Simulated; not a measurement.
Zr3SiO8 on the sites of tetragonal HfO2 (relaxed group Pmm2) (it has left that coordination): a band-structure calculation (PBE). Cell and atoms come from a relaxation with r2SCAN.

Input file:
```yaml
crystal:
  lattice:
    - [3.4239831249, 0.0, 0.0]
    - [0.0, 7.1514015659, 0.0]
    - [0.0, 0.0, 5.4101930019]
  atoms:
    - { symbol: Zr, position: [0.5, 0.2580587265, 0.4854768862] }
    - { symbol: Si, position: [0.0, 0.0, 0.0280396535] }
    - { symbol: O, position: [0.5, 0.0, 0.3998279492] }
    - { symbol: O, position: [0.0, 0.2141529278, 0.1615891251] }
    - { symbol: O, position: [0.0, 0.2642232179, 0.6792818718] }
    - { symbol: O, position: [0.5, 0.0, 0.9109177774] }
    - { symbol: Zr, position: [0.5, 0.7419412735, 0.4854768862] }
    - { symbol: Zr, position: [0.0, 0.5, -0.0296139527] }
    - { symbol: O, position: [0.5, 0.5, 0.2608812244] }
    - { symbol: O, position: [0.0, 0.7858470722, 0.1615891251] }
    - { symbol: O, position: [0.0, 0.7357767821, 0.6792818718] }
    - { symbol: O, position: [0.5, 0.5, 0.7772515821] }
kpoints:
  mp_grid: { grid: [8, 4, 6] }
  band_path:
    path:
      - [[0.0, 0.0, 0.0], [0.5, 0.0, 0.0], [0.5, 0.5, 0.0], [0.0, 0.5, 0.0], [0.0, 0.0, 0.0], [0.0, 0.0, 0.5], [0.5, 0.0, 0.5], [0.5, 0.5, 0.5], [0.0, 0.5, 0.5], [0.0, 0.0, 0.5]]
      - [[0.5, 0.0, 0.0], [0.5, 0.0, 0.5]]
      - [[0.0, 0.5, 0.0], [0.0, 0.5, 0.5]]
      - [[0.5, 0.5, 0.0], [0.5, 0.5, 0.5]]
    npoints: 10
hamiltonian:
  xc: pbe
scf:
  occupations: { method: fermi_dirac, width: 0.02 }
  n_extra_bands: 7
output:
  forces: true
  stress: true
  eigenvalues: true
```

Problem. It took 5.7 s on 1 × NVIDIA H100 80GB HBM3 with 2 threads of AMD EPYC 7R13 Processor (Zen 3) (shared host), load about 1.4 per core. What peak of host memory did it reach?

Solution. About 1.2 GiB.

Abridged output:
```
scf.n_extra_bands = 7 over 44 filled bands (N_el = 88.0): the run solves 51 bands
Functional definition: PBE
Crystal: 12 atoms, lattice volume = 132.475 Å³
Basis set: ecut = 420 eV, 2599 PW (Γ)
Symmetry: 4 space group operations
Space group: Pmm2 (ITA 25)
k-points: 60 of 192 (time reversal used)
preconditioner: auto → Resta (q_TF=auto, 2.548 Å⁻¹)  ε∞=4.6  [insulator: Δε(μ)=2.934 eV  σ=0.020 eV  ℏωp=29.2 eV]
SCF 1 converged in 8 iterations: F = -17742.992816 eV  dr2 = 1.37e-8
SCF converged after 8 iterations
Free energy (F): -17742.992816 eV
Fermi energy:    11.767813 eV
--- Forces (eV/Å), atoms counted from 1 ---
  atom   1  Zr      0.00000      0.09140    -0.02210
  atom   2  Si      0.00000      0.00000    -0.12806
  atom   3  O       0.00000      0.00000    -0.05342
  atom   4  O       0.00000      0.29741      0.10506
  atom   5  O       0.00000    -0.04642      0.09231
  atom   6  O       0.00000      0.00000    -0.17796
  atom   7  Zr      0.00000    -0.09140    -0.02210
  atom   8  Zr      0.00000      0.00000      0.07604
  atom   9  O       0.00000      0.00000    -0.02566
  atom  10  O       0.00000    -0.29741      0.10506
  atom  11  O       0.00000      0.04642      0.09231
  atom  12  O       0.00000      0.00000    -0.04147
--- Stress (GPa, compression-positive) ---
        4.658254       0.000000       0.000000
        0.000000       4.844824       0.000000
        0.000000       0.000000       3.987385
  P = ⅓ Tr σ = 4.4968 GPa (44.968 kbar)
--- Band table (eV; the first three rows and the last of 60) ---
  k-point 0: bands = […, 8.9203, 9.0214, 9.0722, 9.6251, 9.9240, 10.3011, 13.1873, 14.1304, 14.3646, 14.7482, …]
  k-point 1: bands = […, 8.6317, 8.9030, 9.2766, 9.6359, 9.9304, 10.0801, 13.2819, 14.1483, 14.3582, 14.7689, …]
  k-point 2: bands = […, 8.6986, 8.7856, 9.3275, 9.6513, 9.6515, 9.9487, 13.4488, 14.1887, 14.3700, 14.8034, …]
  k-point 59: bands = […, 8.7826, 8.9117, 8.9403, 9.2979, 9.8366, 9.9167, 14.3884, 14.5332, 14.9009, 15.2293, …]
```

The rows of the band table are 0: (0, 0, 0) = Γ, 1: (0, 0, 1/6), 2: (0, 0, 1/3), 59: (-1/2, -1/2, -1/2) = R.

Levels along the path, in eV from the valence top (v1 is the last filled band, c1 the first empty one):
```tsv
point	distance (1/Å)	v1	c1
Γ	0.00	-0.01	2.87
·	0.46	-0.08	3.93
X	0.92	-0.16	4.24
·	1.14	-0.17	4.23
S	1.36	-0.18	4.22
·	1.82	-0.10	4.10
Y	2.27	0.00	3.59
·	2.49	-0.01	3.10
Γ	2.71	-0.01	2.87
·	3.00	-0.38	3.05
Z	3.29	-0.36	3.22
·	3.75	-0.61	3.92
U	4.21	-0.24	4.08
·	4.43	-0.28	4.08
R	4.65	-0.40	4.07
·	5.11	-0.59	4.03
T	5.57	-0.49	3.67
·	5.79	-0.42	3.39
Z	6.01	-0.36	3.22
X	6.01	-0.16	4.24
·	6.24	-0.37	4.19
·	6.53	-0.25	4.09
U	6.59	-0.24	4.08
Y	6.59	0.00	3.59
·	6.76	-0.13	3.60
·	7.05	-0.51	3.66
T	7.17	-0.49	3.67
S	7.17	-0.18	4.22
·	7.29	-0.22	4.19
·	7.58	-0.42	4.09
R	7.75	-0.40	4.07
```

With PBE the valence top lies at Y and the conduction bottom at Γ, 2.87 eV higher; the smallest vertical gap, at Γ, is 2.89 eV. Least and direct gap differ so little that the kind isn't settled. The gap is the least over the mesh and the extra points. With the atoms held, the mean pressure is +4.50 GPa (compression positive). The largest force is 0.32 eV/Å.

(Calculated; spin-unpolarised; the phase may be known or hypothetical.)
